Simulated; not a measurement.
A plane-wave DFT run (scalar-relativistic PAW potentials unless the input names others): input and command.

```yaml
crystal:
  lattice:
    - [3.163203, 0.0, 0.0]
    - [-1.581601, 2.739414, 0.0]
    - [0.0, 0.0, 5.165488]
  atoms:
    - { symbol: Hf, position: [0.0, 0.0, 0.0] }
    - { symbol: Hf, position: [0.33333333, 0.66666667, 0.5] }
basis:
  ecutwfc: 420
kpoints:
  mp_grid: { grid: [15, 15, 8] }
hamiltonian:
  xc: pbe
scf:
  occupations: { method: gaussian, width: 0.1 }
  max_iter: 60
output:
  forces: true
  eigenvalues: true
  stress: true
relax:
  adjacent_minimum: "off"
  f_tol: 1.0e-09
  max_steps: 30
  cell: { stress_tol: 0.05 }
```

```bash
dft run input.yaml --threads 1 --pin off --max-ram 2560MiB --backend cpu --events-out ev --progress --plain --runs-dir out
```

Abridged log:
```
Basis set: ecut = 420 eV, 869 PW (Γ), exchange–correlation on 48×48×72 points (8 copies of the dense FFT grid, shifted against one another)
Bands: 32, of which v1, the nominal top of the filled ones, is band 26 counted from 1 (25 counted from 0)
Symmetry: 24 space group operations
k-points: 135 of 1800
SCF iter   1: F=—  HF=-31442.715388 eV  |F-HF|=—  |Δ(HF+E_count)|=         —  Δρ=3.24e-3  dr2=2.61e-3  ethr=1.77e-3  ⟨swp⟩=4.1  Hψ=14201  notcnv=0
SCF iter   2: F=—  HF=-31442.715623 eV  |F-HF|=—  |Δ(HF+E_count)|=   2.35e-4  Δρ=2.05e-3  dr2=1.17e-3  ethr=5.03e-6  ⟨swp⟩=2.0  Hψ=6028  notcnv=0
SCF iter   3: F=—  HF=-31442.715760 eV  |F-HF|=—  |Δ(HF+E_count)|=   1.38e-4  Δρ=3.36e-4  dr2=4.44e-5  ethr=2.25e-6  ⟨swp⟩=3.0  Hψ=7701  notcnv=0
SCF iter   4: F=—  HF=-31442.715764 eV  |F-HF|=—  |Δ(HF+E_count)|=   3.33e-6  Δρ=1.93e-4  dr2=9.52e-6  ethr=8.53e-8  ⟨swp⟩=2.0  Hψ=7674  notcnv=0
SCF iter   5: F=—  HF=-31442.715761 eV  |F-HF|=—  |Δ(HF+E_count)|=   2.36e-6  Δρ=5.50e-5  dr2=7.69e-7  ethr=1.83e-8  ⟨swp⟩=2.0  Hψ=6589  notcnv=0
SCF iter   6: F=-31442.715762 eV  HF=-31442.715762 eV  |F-HF|=1.55e-9  |Δ(HF+E_count)|=   3.91e-7  Δρ=1.33e-5  dr2=4.92e-8  ethr=1.92e-10  ⟨swp⟩=6.0  Hψ=22443  notcnv=0
SCF 1 converged in 6 iterations: F = -31442.715762 eV  dr2 = 4.92e-8
relax step   1: F+E_penalty+E_count = -31442.71576172 eV  Δ(F+E_penalty+E_count) = +0.000e0 eV  max|allowed force component| = 1.295e-16 eV/Å  Δτ_max = 0.0000 Å  P = +0.748 GPa  Ω = 44.761 Å³  (6 SCF iters, dr2 threshold 1.00e-7 eV, accepted)
Crystal: 2 atoms, lattice volume = 45.488 Å³
Basis set: ecut = 420 eV, 905 PW (Γ), exchange–correlation on 48×48×72 points (8 copies of the dense FFT grid, shifted against one another)
Initial density: handed on by an earlier stage of this run
Initial wavefunctions: those handed on with the density
SCF iter   1: F=—  HF=-31442.725860 eV  |F-HF|=—  |Δ(HF+E_count)|=         —  Δρ=1.70e-3  dr2=5.35e-4  ethr=9.50e-7  ⟨swp⟩=3.0  Hψ=27022  notcnv=0
SCF iter   2: F=—  HF=-31442.725804 eV  |F-HF|=—  |Δ(HF+E_count)|=   5.56e-5  Δρ=9.84e-4  dr2=2.13e-4  ethr=9.50e-7  ⟨swp⟩=1.0  Hψ=4376  notcnv=0
   ...
SCF iter   2: F=—  HF=-31442.728294 eV  |F-HF|=—  |Δ(HF+E_count)|=   2.88e-5  Δρ=2.82e-5  dr2=1.52e-7  ethr=4.15e-10  ⟨swp⟩=2.0  Hψ=7829  notcnv=0
SCF iter   3: F=-31442.728294 eV  HF=-31442.728294 eV  |F-HF|=2.55e-8  |Δ(HF+E_count)|=   3.32e-8  Δρ=1.15e-5  dr2=3.69e-8  ethr=1.86e-10  ⟨swp⟩=5.2  Hψ=17525  notcnv=0
SCF 4 converged in 3 iterations: F = -31442.728294 eV  dr2 = 3.69e-8
relax step   4: F+E_penalty+E_count = -31442.72829437 eV  Δ(F+E_penalty+E_count) = -1.288e-5 eV  max|allowed force component| = 1.110e-16 eV/Å  Δτ_max = 0.0000 Å  P = -0.016 GPa  Ω = 45.079 Å³  energy of the carried Pulay correction = -8.820e-5 eV  (3 SCF iters, dr2 threshold 9.65e-8 eV, accepted)
Initial wavefunctions: pseudopotential atomic-orbital guess (no wavefunctions were taken with the density)
SCF iter   1: F=—  HF=-31442.728365 eV  |F-HF|=—  |Δ(HF+E_count)|=         —  Δρ=2.59e-5  dr2=6.72e-8  ethr=5.33e-9  ⟨swp⟩=3.8  Hψ=28976  notcnv=0
SCF iter   2: F=—  HF=-31442.728394 eV  |F-HF|=—  |Δ(HF+E_count)|=   2.89e-5  Δρ=1.45e-5  dr2=2.65e-8  ethr=1.29e-10  ⟨swp⟩=2.1  Hψ=7332  notcnv=0
SCF iter   3: F=—  HF=-31442.728394 eV  |F-HF|=—  |Δ(HF+E_count)|=   5.47e-8  Δρ=3.71e-6  dr2=5.30e-9  ethr=5.09e-11  ⟨swp⟩=2.0  Hψ=7595  notcnv=0
SCF iter   4: F=—  HF=-31442.728394 eV  |F-HF|=—  |Δ(HF+E_count)|=   4.63e-9  Δρ=1.53e-6  dr2=1.23e-9  ethr=1.02e-11  ⟨swp⟩=2.2  Hψ=7890  notcnv=0
SCF iter   5: F=—  HF=-31442.728394 eV  |F-HF|=—  |Δ(HF+E_count)|=  2.26e-10  Δρ=3.41e-7  dr2=4.65e-11  ethr=2.37e-12  ⟨swp⟩=2.9  Hψ=8005  notcnv=0
SCF iter   6: F=-31442.728394 eV  HF=-31442.728394 eV  |F-HF|=1.46e-11  |Δ(HF+E_count)|=  1.46e-11  Δρ=5.77e-8  dr2=1.37e-12  ethr=1.00e-12  ⟨swp⟩=6.4  Hψ=22390  notcnv=0
SCF 5 converged in 6 iterations: F = -31442.728394 eV  dr2 = 1.37e-12
SCF converged after 6 iterations
Free energy (F): -31442.728394 eV
Harris-Foulkes:  -31442.728394 eV  (|F-HF|=1.46e-11)
Internal energy: -31442.721229 eV  (E = F + TS)
E sigma→0 (E₀):  -31442.724811 eV
Entropy (-TS):   -0.007166 eV (-3.583 meV/atom)
Fermi energy:    19.752250 eV
--- Forces (eV/Å), atoms counted from 1 ---
  atom   1  Hf     0.00000000     0.00000000     0.00000000
  atom   2  Hf     0.00000000     0.00000000     0.00000000
--- Stress (GPa, compression-positive) ---
       -0.006457       0.000000       0.000000
        0.000000      -0.006457       0.000000
        0.000000       0.000000      -0.037241
  P = ⅓ Tr σ = -0.0167 GPa (-0.167 kbar)
--- Relaxed structure (4 steps of the walk, 4 accepted, 1 SCFs on fresh bases) ---
  F+E_penalty+E_count = -31442.72839428 eV   max|allowed force component| = 7.401e-17 eV/Å   (the final SCF, on the basis selected at the relaxed cell)
  cell:  # Å, volume = 45.0791 Å³
    - [3.20469742, -2.92461940e-7, 0.0]
    - [-1.60234846, 2.77534953, 0.0]
    - [0.0, 0.0, 5.06839543]
  atoms:
    - { symbol: Hf, position: [0.0, 0.0, 0.0] }
    - { symbol: Hf, position: [0.33333333, 0.66666666, 0.50000000] }
```

One setting here is needlessly strict: a force tolerance far tighter than needed, met here only because symmetry leaves no force on the atoms (relax.f_tol: 0.005 → 1e-09). It leaves the result as it was and can only cost iterations: the run converged in 26 SCF iterations over all its steps (reference: 26) with an energy at zero smearing within 0.01 meV/atom of the reference's, a relaxed volume of 22.54 Å³/atom, pressure -0.02 GPa, largest force 0.000 eV/Å, no gap on the mesh. A reference run from the same start on usual settings converged, and the end of its own relaxation has a relaxed volume of 22.54 Å³/atom, pressure -0.02 GPa, largest force 0.000 eV/Å, no gap on the mesh.

Time: 35 s on 1 thread of AMD EPYC 7R13 Processor (Zen 3), on a shared host, peak memory 0.49 GiB.